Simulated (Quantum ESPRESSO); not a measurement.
Wanted: an ASE script for a Quantum ESPRESSO 7.5 run.

| Quantity | Value |
| --- | --- |
| Task | single point |
| Functional | PBE |
| Potentials or basis | SSSP 1.3 efficiency PBE |
| Cutoff | 816 eV |
| Density cutoff | 5987 eV |
| k mesh | 9 × 9 × 4 |
| Occupations | fermi-dirac, width 0.05 eV |
| Spin | no spin polarisation |
| Mixing beta | 0.5 |
| Most SCF iterations | 120 |
| SCF threshold | 6e-10 Ry |

The structure of Ge2Mo lies in Ge2Mo.cif:

```cif
data_Ge2Mo
_cell_length_a 2.92007546
_cell_length_b 2.92007546
_cell_length_c 6.76668254
_cell_angle_alpha 90.00000000
_cell_angle_beta 90.00000000
_cell_angle_gamma 90.00000000
_space_group_name_H-M_alt 'P1'
_space_group_name_Hall 'P 1'
_space_group_IT_number 1
loop_
_space_group_symop_operation_xyz
'x,y,z'
loop_
_atom_site_label
_atom_site_type_symbol
_atom_site_symmetry_multiplicity
_atom_site_Wyckoff_symbol
_atom_site_fract_x
_atom_site_fract_y
_atom_site_fract_z
_atom_site_occupancy
Ge1 Ge 1 a 0.0000000000 0.0000000000 0.1908963500 1
Ge2 Ge 1 a 0.0000000000 0.0000000000 0.8091036500 1
Mo1 Mo 1 a 0.0000000000 0.0000000000 0.5000000000 1
```

The cell was built by a generator and needn't be a form met in nature.

These files were run (other wordings do the same):

run.py

```python
import numpy as np
from ase.calculators.espresso import Espresso, EspressoProfile
from ase.io import read

atoms = read('Ge2Mo.cif')

input_data = {
    'control': {'calculation': 'scf', 'prefix': 'pwscf', 'outdir': './tmp', 'tprnfor': True, 'tstress': True, 'disk_io': 'nowf'},
    'system': {'ecutwfc': 60.0, 'ecutrho': 440.0, 'nbnd': 30, 'occupations': 'smearing', 'smearing': 'fd', 'degauss': 0.00367493},
    'electrons': {'conv_thr': 6e-10, 'electron_maxstep': 120, 'mixing_beta': 0.5},
}
pseudopotentials = {'Mo': 'Mo_ONCV_PBE-1.0.oncvpsp.upf', 'Ge': 'ge_pbe_v1.4.uspp.F.UPF'}
profile = EspressoProfile(command='pw.x', pseudo_dir='pseudo')
dft = Espresso(profile=profile, input_data=input_data, pseudopotentials=pseudopotentials, kpts=(9, 9, 4), koffset=(0, 0, 0))
atoms.calc = dft

print(f'energy {atoms.get_potential_energy():.8f} eV')
print('forces (eV/A)')
print(np.round(atoms.get_forces(), 6))
print('stress (eV/A^3, Voigt)')
print(np.round(atoms.get_stress(), 8))
print(f'Fermi level {dft.get_fermi_level():.4f} eV')
```

Potentials or basis: SSSP 1.3 efficiency PBE.

Run with:

```sh
$ OMP_NUM_THREADS=1 python run.py
```

Results of the run:

```
Pressure               : 25.2 GPa
Largest force          : 6.959 eV/Å
Band gap on the k mesh : none (metal or under the smearing width)
```

Caveat: so large a pressure means that the cell lies far from this level's equilibrium, or that cutoff or potentials fall short; forces of over 1 eV/Å show positions far from the minimum, so gaps and moduli don't describe the material at rest.

Wall time 41 s on 1 thread of AMD EPYC 9R14 (Zen 4), with other jobs on the host, peak memory 0.31 GiB.
